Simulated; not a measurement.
Level of theory: DFT PBE, scalar-relativistic, plane waves, PAW. All cells share a 420 eV cutoff and Γ-centred k meshes spaced at most about 0.3 Å⁻¹ (2π included). No spin polarisation.

Formation energies are uncorrected and refer to the elements' standard structures at the same level (N₂ as a molecule).

These are static total energies at zero pressure. Only the structures computed here compete, so a lower one can exist. Kohn–Sham gaps at this level usually fall short of measured ones.

A search for ScAlN2 gave 4 distinct relaxed structures. Coordination counts N atoms around Al and Sc (those within 1.25 times the shortest such distance or 1.15 times the sum of covalent radii). Cells relaxed within their symmetry can be saddle points.

Question: What is the best candidate for ScAlN2?

Answer: The one with Sc and Al ordered on rock salt sites, space group R-3m (No. 166), reached from: Sc and Al ordered on rock salt sites. It has a = 3.055 Å, c = 14.808 Å, 10.0 Å³/atom, a gap of 0.80 eV on the mesh. Sc has 6 N at 2.21 Å, 6 Al at 3.03 Å and 6 Sc at 3.06 Å; around Al lie 6 N at 2.10 Å and 6 Sc at 3.03 Å; N is surrounded by 3 Al at 2.10 Å and 3 Sc at 2.21 Å. Its energy over the elements is −1.463 eV/atom. A negative formation energy is needed for stability but isn't enough: competing phases decide. An observed structure of this formula, if there is one, may be missing.

```cif
data_structure
_symmetry_space_group_name_H-M 'R-3m:H'
_symmetry_Int_Tables_number 166
_cell_length_a 3.0553
_cell_length_b 3.0553
_cell_length_c 14.8083
_cell_angle_alpha 90.000
_cell_angle_beta 90.000
_cell_angle_gamma 120.000
_cell_volume 119.72
loop_
_atom_site_label
_atom_site_type_symbol
_atom_site_symmetry_multiplicity
_atom_site_Wyckoff_symbol
_atom_site_fract_x
_atom_site_fract_y
_atom_site_fract_z
_atom_site_occupancy
Sc1 Sc 3 a 0.00000 0.00000 0.00000 1
Al1 Al 3 b 0.33333 0.66667 0.16667 1
N1 N 6 c 0.00000 0.00000 0.24356 1
```

Question: How much higher is the P4/mmm structure with 10.2 Å³/atom and coordination Sc 6, Al 6 (reached from: Sc and Al ordered on rock salt sites)?

Answer: 99 meV/atom. Its gap on the mesh is 0.75 eV.

Question: How much higher is the P-4m2 structure with 12.6 Å³/atom and coordination Sc 4, Al 4 (reached from: Sc and Al ordered on zinc blende sites)?

Answer: 94 meV/atom. Its gap on the mesh is 2.18 eV.
